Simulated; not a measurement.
The calculation used DFT PBE, scalar-relativistic, plane waves, PAW. All cells share a 420 eV cutoff and Γ-centred k meshes spaced at most about 0.3 Å⁻¹ (about 0.25 or finer for metals, 2π included). No spin polarisation.

Temperature and zero-point effects are left out.

Two relaxed structures of Be2CoO3:

A.

```yaml
crystal:
  lattice:
    - [2.72725, 0.00000, 0.00000]
    - [-1.36363, 2.36187, 0.00000]
    - [0.00000, 0.00000, 10.82911]
  atoms:
    - { symbol: Be, position: [0.33333, 0.66667, 0.62102] }
    - { symbol: Be, position: [0.00000, 0.00000, 0.36214] }
    - { symbol: Co, position: [0.33333, 0.66667, 0.05387] }
    - { symbol: O, position: [0.00000, 0.00000, 0.98146] }
    - { symbol: O, position: [0.00000, 0.00000, 0.62100] }
    - { symbol: O, position: [0.33333, 0.66667, 0.36052] }
```

B.

```yaml
crystal:
  lattice:
    - [2.74033, 0.00000, 0.00000]
    - [-1.37016, 2.37319, 0.00000]
    - [0.00000, 0.00000, 7.35858]
  atoms:
    - { symbol: Be, position: [0.00000, 0.00000, 0.01868] }
    - { symbol: Be, position: [0.66667, 0.33333, 0.31851] }
    - { symbol: Co, position: [0.33333, 0.66667, 0.65995] }
    - { symbol: O, position: [0.66667, 0.33333, 0.08378] }
    - { symbol: O, position: [0.33333, 0.66667, 0.38044] }
    - { symbol: O, position: [0.00000, 0.00000, 0.78864] }
```

Question: Which form is favoured at zero pressure, and by what margin per atom?

Answer: B is lower, by 103 meV/atom. A has space group P3m1 (No. 156), 11.6 Å³/atom and no gap on its mesh; B has Be and Co ordered on zinc blende sites, space group P3m1 (No. 156), 8.0 Å³/atom and no gap. Counting O atoms around Be and Co (those within 1.25 times the shortest such distance or 1.15 times the sum of covalent radii; a plus sign parts nearer from farther groups), A has Be 3, Co 3 and B has Be 4, Co 3+1. Both come from invented guesses. The lowest form computed is the arrangement of B with opposed moments near 2.3 μB (P3m1), 23 meV/atom below it.

Weakly bound directions are ill-defined at this level, which has no dispersion term (P3m1 at 11.6 Å³/atom), and this can change margins and order among such cells. In such compounds of Co a zero gap at this level may well be an artefact, since no Hubbard U is applied. In P3m1 at 11.6 Å³/atom, P3m1 at 8.0 Å³/atom an odd number of electrons in the primitive cell allows no gap without spin; a larger cell or a magnetic state could open one. A magnetic state wasn't ruled out in cells without spin, among them P3m1 at 11.6 Å³/atom. Cells relaxed within their symmetry can be saddle points. Some types were kept out of the candidates beforehand, so the set may lack a known form.
